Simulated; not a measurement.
# Mg5Rh2 — electrostatic potentials at the Mg nuclei

Cell: a COD entry whose atoms were relaxed with PBE, the cell held.

Space group P6_3/mmc (No. 194); a = 8.5360, c = 8.0250 Å, γ = 120.00°.

| site | Wyckoff | site symmetry | x | y | z |
| --- | --- | --- | --- | --- | --- |
| Mg1 | 2a | -3m. | 0.0000 | 0.0000 | 0.0000 |
| Mg3 | 6h | mm2 | 0.4593 | 0.9187 | 0.2500 |
| Mg9 | 12k | .m. | 0.1917 | 0.3834 | 0.9371 |
| Rh21 | 2d | -6m2 | 0.3333 | 0.6667 | 0.7500 |
| Rh23 | 6h | mm2 | 0.1213 | 0.2426 | 0.2500 |

One atom of each set is listed.

Level of theory: DFT, r2SCAN, plane waves and PAW, scalar-relativistic, 500 eV cutoff, Γ-centred 5×5×4 k-points, Fermi–Dirac smearing 0.05 eV.

The potential at a nucleus is that of all electrons and the other nuclei. A higher potential binds the core electrons more strongly, so differences between sites of one element are the initial-state part of core-level shifts.

Question: Rank the Mg sites by the potential at the nucleus, lowest first, and give each against the lowest.
A. Mg9: 4 Rh at 2.58–2.90 Å, 8 Mg at 2.88–3.20 Å; also 2 Mg at 3.63 Å
B. Mg3: 3 Rh at 2.73–3.07 Å, 10 Mg at 3.10–3.23 Å
C. Mg1: 6 Rh at 2.69 Å, 6 Mg at 2.88 Å

Answer: C (0.00 V), A (0.70 V), B (0.99 V).

The run behind this (28 atoms in its input) took 2.3 min of wall time on 4 threads of Arm Neoverse N1. Launch command: `dft run input.yaml --threads 4 --pin off --max-ram 8192MiB --backend cpu --events-out ev --progress --plain --runs-dir out`. The host was shared, and the program was a development build.
